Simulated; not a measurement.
An input:

```yaml
crystal:
  lattice:
    - [3.1332767199, 0.0, 0.0]
    - [-1.56663836, 2.7134972365, 0.0]
    - [0.0, 0.0, 10.2851416102]
  atoms:
    - { symbol: Pr, position: [0.0, 1.0, 0.0], spin: 1.933 }
    - { symbol: Pr, position: [0.0, 1.0, 0.5], spin: 1.933 }
    - { symbol: Pr, position: [0.3333333333, 0.6666666667, 0.75], spin: 1.947 }
    - { symbol: Pr, position: [0.6666666667, 0.3333333333, 0.25], spin: 1.947 }
hamiltonian:
  xc: pbesol
  pseudopotentials:
    kind: paw
    paw:
      Pr: "pseudopotentials/Pr.paw"
basis:
  ecutwfc: 420
  fft_grid_basis: typed
kpoints:
  mp_grid: { grid: [15, 15, 4], shift: [0, 0, 0] }
magnetization:
  spin_polarized: true
scf:
  occupations: { method: fermi_dirac, width: 0.05 }
output:
  stress: true
```

Terminal output

```
Warning: the record states the generating functional pbe (its physics header spells it `PBE`), which answers neither for hamiltonian.xc's functional nor for the pbesol family's — results may be inconsistent (PPs are generated against a specific XC)
Warning: where an SCF of this run starts from atoms to list the orders of its open shells, Pr (sites 0, 1, from 0) starts with 2.02 μB on its 4f shell, in the place of the 1.93 μB that the deck gives it: an open f shell starts with all that it can hold by Hund's first rule. To start from spheres of the given moment, type scf.initial_density.shell_occupations: []
Warning: where an SCF of this run starts from atoms to list the orders of its open shells, Pr (sites 2, 3, from 0) starts with 2.02 μB on its 4f shell, in the place of the 1.95 μB that the deck gives it: an open f shell starts with all that it can hold by Hund's first rule. To start from spheres of the given moment, type scf.initial_density.shell_occupations: []
band count auto-derived: 59 (N_el = 52.0; filled up to band 26; 36 by the electrons, moments and atoms)
Engine: dft, x86_64-unknown-linux-gnu
Pseudopotentials: kind: paw
Pseudopotential: Pr, paw, valence charge 13, recommended cutoff 420 eV (normal) 
Functional definition: PBEsol
  exchange = pbesol_x
  correlation = pbesol_c
Crystal: 4 atoms, lattice volume = 87.446 Å³
Basis set: ecut = 420 eV, 1679 PW (Γ)
Bands: 59, of which v1, the nominal top of the filled ones, is band 26 counted from 1 (25 counted from 0)
Symmetry: 24 space group operations
Space group: P63/mmc (ITA 194), of the structure as read, at distance tolerance 4.4e-5 Å
Magnetic group: BNS 194.263 (UNI 1493), of the structure as read, at distance tolerance 4.4e-5 Å
k-points: 81 of 900
Non-local potential: Pr, projectors of the file, l = 0: 3, l = 1: 2, l = 2: 2, l = 3: 3
PAW form: soft (Blöchl's): semilocal exchange-correlation on the pseudo side does not see the compensation charge
PAW frozen core: Pr, regenerated for the run's functional, and the local potential with it (the file was generated under x = pbe(κ = 0.804, μ = 0.2195149727645171), c = pbe(β = 0.06672455060314922))
PAW one-centre angular grid: Pr, 590 points (default); XC on 64 Gauss nodes
Initial density: superposition of atomic densities (chi_scale 0.1, normalization cell)
Starting moments: Σ|m| = 7.76 μB on 4 of 4 sites
Initial wavefunctions: pseudopotential atomic-orbital guess
Functional: x = pbesol(κ = 0.804, μ = 0.12345679012345678), c = pbesol(β = 0.046)
SCF iter   1: F=—  HF=-27367.139436 eV  |F-HF|=—  |Δ(HF+E_count)|=         —  Δρ=1.04e-1 (↑1.04e-1 ↓3.94e-2)  dr2=5.69e0  dr2_m=3.67e0  M=4.663 μB ∫|m|=4.665 μB  β_m=0.30  ethr=3.10e-3  ⟨swp⟩=5.4  Hψ=35118  notcnv=0  defer=22
Mixer restart at iter 1: flushing history
spin=Collinear: Kerker preconditioning applied to the charge; magnetization (m = ρ↑ − ρ↓) channel mixes plain (no charge-response kernel on spin).
SCF iter   2: F=—  HF=-27365.837873 eV  |F-HF|=—  |Δ(HF+E_count)|=    1.30e0  Δρ=5.68e-2 (↑5.68e-2 ↓2.46e-2)  dr2=1.89e0  dr2_m=1.12e0  M=5.201 μB ∫|m|=5.203 μB  β_m=0.48  ethr=3.10e-3  ⟨swp⟩=3.4  Hψ=22127  notcnv=0  defer=716
SCF iter   3: F=—  HF=-27365.276784 eV  |F-HF|=—  |Δ(HF+E_count)|=   5.61e-1  Δρ=1.18e-2 (↑1.18e-2 ↓1.00e-2)  dr2=2.49e-2  dr2_m=8.82e-2  M=6.081 μB ∫|m|=6.083 μB  β_m=0.74  ethr=3.10e-3  ⟨swp⟩=3.0  Hψ=19291  notcnv=0  defer=716
SCF iter   4: F=—  HF=-27365.495276 eV  |F-HF|=—  |Δ(HF+E_count)|=   2.18e-1  Δρ=1.36e-2 (↑1.36e-2 ↓4.97e-3)  dr2=5.55e-2  dr2_m=6.54e-2  M=6.683 μB ∫|m|=6.684 μB  β_m=0.74  ethr=4.80e-5  ⟨swp⟩=3.0  Hψ=22700  notcnv=0  defer=799
SCF iter   5: F=—  HF=-27365.686026 eV  |F-HF|=—  |Δ(HF+E_count)|=   1.91e-1  Δρ=7.04e-3 (↑7.04e-3 ↓2.00e-3)  dr2=2.53e-2  dr2_m=1.43e-2  M=7.064 μB ∫|m|=7.064 μB  β_m=0.87  ethr=4.80e-5  ⟨swp⟩=3.0  Hψ=21468  notcnv=0  defer=799
SCF iter   6: F=—  HF=-27365.776662 eV  |F-HF|=—  |Δ(HF+E_count)|=   9.06e-2  Δρ=1.39e-3 (↑1.39e-3 ↓5.37e-4)  dr2=1.71e-3  dr2_m=5.58e-4  M=7.452 μB ∫|m|=7.452 μB  β_m=0.82  ethr=4.80e-5  ⟨swp⟩=3.0  Hψ=21759  notcnv=0  defer=806
SCF iter   7: F=—  HF=-27365.780126 eV  |F-HF|=—  |Δ(HF+E_count)|=   3.46e-3  Δρ=3.76e-4 (↑3.76e-4 ↓2.27e-4)  dr2=2.13e-4  dr2_m=3.80e-5  M=7.520 μB ∫|m|=7.520 μB  β_m=0.79  ethr=3.29e-6  ⟨swp⟩=2.0  Hψ=18752  notcnv=0  defer=913
SCF iter   8: F=—  HF=-27365.780369 eV  |F-HF|=—  |Δ(HF+E_count)|=   2.43e-4  Δρ=2.03e-4 (↑2.03e-4 ↓9.25e-5)  dr2=3.54e-5  dr2_m=1.22e-5  M=7.535 μB ∫|m|=7.535 μB  β_m=0.89  ethr=4.10e-7  ⟨swp⟩=2.0  Hψ=13881  notcnv=0  defer=914
SCF iter   9: F=—  HF=-27365.780457 eV  |F-HF|=—  |Δ(HF+E_count)|=   8.79e-5  Δρ=6.48e-5 (↑6.48e-5 ↓1.45e-5)  dr2=5.14e-6  dr2_m=9.74e-7  M=7.553 μB ∫|m|=7.553 μB  β_m=0.95  ethr=6.82e-8  ⟨swp⟩=2.0  Hψ=14676  notcnv=0  defer=916
SCF iter  10: F=—  HF=-27365.780459 eV  |F-HF|=—  |Δ(HF+E_count)|=   2.61e-6  Δρ=2.76e-5 (↑2.76e-5 ↓6.22e-6)  dr2=6.46e-7  dr2_m=2.08e-7  M=7.554 μB ∫|m|=7.554 μB  β_m=0.97  ethr=9.88e-9  ⟨swp⟩=2.0  Hψ=14007  notcnv=0  defer=916
SCF iter  11: F=—  HF=-27365.780460 eV  |F-HF|=—  |Δ(HF+E_count)|=   7.39e-7  Δρ=5.80e-6 (↑5.80e-6 ↓1.63e-6)  dr2=2.36e-8  dr2_m=9.46e-9  M=7.553 μB ∫|m|=7.553 μB  β_m=0.99  ethr=1.24e-9  ⟨swp⟩=2.0  Hψ=14656  notcnv=0  defer=916
SCF iter  12: F=—  HF=-27365.780460 eV  |F-HF|=—  |Δ(HF+E_count)|=   5.50e-8  Δρ=1.37e-6 (↑1.37e-6 ↓9.52e-7)  dr2=3.32e-10  dr2_m=1.03e-9  M=7.553 μB ∫|m|=7.553 μB  β_m=0.99  ethr=4.53e-11  ⟨swp⟩=2.0  Hψ=14672  notcnv=0  defer=916
SCF iter  13: F=—  HF=-27365.780460 eV  |F-HF|=—  |Δ(HF+E_count)|=  1.75e-10  Δρ=5.45e-7 (↑5.45e-7 ↓1.99e-7)  dr2=2.40e-10  dr2_m=9.90e-11  M=7.553 μB ∫|m|=7.553 μB  β_m=1.00  ethr=1.00e-12  ⟨swp⟩=2.1  Hψ=13821  notcnv=0  defer=916
SCF iter  14: F=-27365.780460 eV  HF=-27365.780460 eV  |F-HF|=2.46e-9  |Δ(HF+E_count)|=  8.37e-11  Δρ=1.32e-6 (↑1.32e-6 ↓7.94e-8)  dr2=2.45e-9  dr2_m=3.20e-10  M=7.553 μB ∫|m|=7.553 μB  ethr=1.00e-12  ⟨swp⟩=1.0  Hψ=24183  notcnv=0
SCF 1 converged in 14 iterations: F = -27365.780460 eV  dr2 = 2.45e-9
SCF converged after 14 iterations
Magnetization: 7.5531 μB (29.7765 up, 22.2235 down)
Absolute magnetization: 7.5531 μB (∫|ρ↑−ρ↓|, with the PAW one-centre terms)
Spin contamination: 0.0496 ħ² per cell (⟨S²⟩ above its minimum at these occupations)
Per-site moments (μB) at R_I (Å): [(1.751430383077153, 1.2924766469540394), (1.7514303830771527, 1.2924766469540394), (1.760350859494517, 1.2924766469540394), (1.7603508594945168, 1.2924766469540394)]
Free energy (F): -27365.780460 eV
Harris-Foulkes:  -27365.780460 eV  (|F-HF|=2.46e-9)
Internal energy: -27365.583340 eV  (E = F + TS)
E sigma→0 (E₀):  -27365.681900 eV
Entropy (-TS):   -0.197120 eV (-49.280 meV/atom)
Fermi energy:    19.598577 eV
--- Per-component energies (eV) ---
  E_band       = 299.016709
  E_kinetic    = 1419.294281
  E_local      = -1435.208548  (includes V_loc(G=0)·N_el)
  E_nonlocal   = 246.625919
  E_hartree    = 540.048411
  E_xc         = -905.170393
  E_vxc        = -1002.377922  (∫ρ·V_xc dr)
  E_paw        = -22205.006352  (= ΣΔE_a)
  E_vpaw       = -9.413409  (= ΣTr[D̂ρ^β])
  E_aug_tail   = -0.000001  (compensation charges beyond the density's cutoff)
  E_ewald      = -5027.348603
  E_core_change = 1.181945  (= ΣΔE_core)
  E_smearing   = -0.197120  (= −TS)
  E_closure    = 0.000000  (closes the sum)
  Σ components = -27365.780460   (vs F -27365.780460, Δ=0.00e0)
--- Stress (GPa, compression-positive) ---
        1.811936       0.000000       0.000000
        0.000000       1.811936       0.000000
        0.000000       0.000000       3.156290
  P = ⅓ Tr σ = 2.2601 GPa (22.601 kbar)
```

With an open f shell the SCF can settle in more than one state.

The PBEsol equation of state behind this (4 atoms in its input) took 28 s of wall time on 4 threads (processor not recorded). The program was a development build.
